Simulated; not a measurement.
Method: DFT PBE, scalar-relativistic, plane waves, PAW. Several structures of Al3GaIr were relaxed, and the powder pattern of one of them was computed from 10° to 70° in 2θ (λ = 1.5406 Å; lines under 1 % are left out).

Cu Kα1 powder pattern (kinematic, no thermal factors).
| 2θ (°) | relative intensity |
| --- | --- |
| 17.31 | 100 |
| 22.05 | 81 |
| 24.43 | 56 |
| 26.66 | 40 |
| 29.40 | 64 |
| 29.61 | 12 |
| 30.78 | 58 |
| 35.04 | 18 |
| 39.66 | 7 |
| 40.17 | 71 |
| 42.15 | 73 |
| 42.52 | 18 |
| 43.83 | 28 |
| 44.18 | 31 |
| 44.34 | 36 |
| 44.98 | 3 |
| 45.52 | 40 |
| 46.66 | 21 |
| 47.95 | 15 |
| 50.06 | 19 |
| 50.37 | 6 |
| 51.73 | 21 |
| 52.50 | 13 |
| 53.69 | 9 |
| 54.23 | 5 |
| 54.93 | 11 |
| 56.26 | 5 |
| 56.87 | 5 |
| 57.73 | 9 |
| 58.61 | 6 |
| 60.99 | 4 |
| 61.02 | 2 |
| 61.14 | 5 |
| 61.47 | 8 |
| 61.87 | 12 |
| 62.84 | 5 |
| 64.12 | 18 |
| 65.01 | 2 |
| 65.74 | 9 |
| 66.33 | 14 |
| 66.68 | 7 |
| 68.14 | 3 |
| 69.33 | 5 |

Task: Which structure gives it?
A.

Space group Cm (No. 8). a = 8.100 Å, b = 4.082 Å, c = 5.146 Å, α = 90.00°, β = 96.04°, γ = 90.00°
| atom | site | symmetry | x | y | z |
| --- | --- | --- | --- | --- | --- |
| Al | 2a | m | 0.0160 | 0.0000 | 0.9216 |
| Al | 2a | m | 0.1270 | 0.5000 | 0.3694 |
| Al | 2a | m | 0.3416 | 0.0000 | 0.6673 |
| Ga | 2a | m | 0.3096 | 0.0000 | 0.1793 |
| Ir | 2a | m | 0.2049 | 0.5000 | 0.8624 |

B.

Space group P3m1 (No. 156). a = 4.329 Å, b = 4.329 Å, c = 5.146 Å, α = 90.00°, β = 90.00°, γ = 120.00°
| atom | site | symmetry | x | y | z |
| --- | --- | --- | --- | --- | --- |
| Al | 1b | 3m. | 0.3333 | 0.6667 | 0.9045 |
| Al | 1c | 3m. | 0.6667 | 0.3333 | 0.3864 |
| Al | 1a | 3m. | 0.0000 | 0.0000 | 0.6591 |
| Ga | 1a | 3m. | 0.0000 | 0.0000 | 0.1714 |
| Ir | 1c | 3m. | 0.6667 | 0.3333 | 0.8786 |

C.

Space group Pm-3m (No. 221). a = 4.769 Å, b = 4.769 Å, c = 4.769 Å, α = 90.00°, β = 90.00°, γ = 90.00°
| atom | site | symmetry | x | y | z |
| --- | --- | --- | --- | --- | --- |
| Al | 3d | 4/mm.m | 0.5000 | 0.0000 | 0.0000 |
| Ga | 1b | m-3m | 0.5000 | 0.5000 | 0.5000 |
| Ir | 1a | m-3m | 0.0000 | 0.0000 | 0.0000 |

Result: A. Its strongest line, at 2θ = 17.31°, has d = λ/(2 sin θ) = 5.118 Å and is the (0 0 1) reflection of the conventional Cm cell with a = 8.100 Å, b = 4.082 Å, c = 5.146 Å, β = 96.0°. The others have their strongest lines at 29.5° (B); 26.4° (C).

The cells needn't be stable.
